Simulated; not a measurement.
This guess for Sn₄Ge₃Te is about to be relaxed.

```
CELL_PARAMETERS angstrom
3.86445 -5.48764 0.00000
3.86445 5.48764 0.00000
0.00000 0.00000 3.90714
ATOMIC_POSITIONS crystal
Sn 0.24944 0.75056 0.00000
Sn 0.74853 0.74853 0.50000
Sn 0.25147 0.25147 0.50000
Sn 0.75056 0.24944 0.00000
Ge 0.00000 0.50000 0.50000
Ge 0.50000 0.00000 0.50000
Ge 0.00000 0.00000 0.00000
Te 0.50000 0.50000 0.00000
```

Method: DFT PBE, scalar-relativistic, plane waves, PAW. Cutoff 420 eV, Gaussian smearing, Γ-centred meshes. Cell and atoms relax first on a coarse mesh, the cell is then made exact in the group found at 0.06 to 0.08 Å, and last on a converged mesh; the steps can't lower the symmetry of their start. No spin polarisation.

A guess keeps its type if space group and coordination stay and the shape of the cell changes little (axis ratios within about 15 %, angles within 6°); the volume may change.

Problem. Does it keep its structure type, or change into something else?

Solution. It keeps its type. The symmetry stays Cmmm (No. 65). The volume per atom grows by 26.1 %, from 20.7 to 26.1 Å³. The shortest distance goes from 2.74 Å (Sn–Ge) to 2.84 Å (Sn–Ge). Counting neighbours within 15 % of an atom's shortest distance, the start has Ge 6, Sn 6, Te 6 and the end Ge 6, Sn 6, Te 6.

The last run used a 6×6×8 mesh (in the run's order of axes) for its 8-atom cell and Gaussian smearing of 0.10 eV. These runs have no spin–orbit coupling, which can matter for Te. A later test with randomly moved atoms came back to the same energy, though modes that don't fit the test's cell weren't probed.

Of two of the runs behind this (PBE cell relaxation; inputs of 8 atoms), the shorter took 35 s of wall time and the longer 4.5 min, on one thread of Intel Xeon 6975P-C (Granite Rapids). Launch command: `dft run input.yaml --threads 1 --pin off --max-ram 2560MiB --backend cpu --events-out ev --progress --plain --runs-dir out`. The hosts were shared, and the program was a development build.
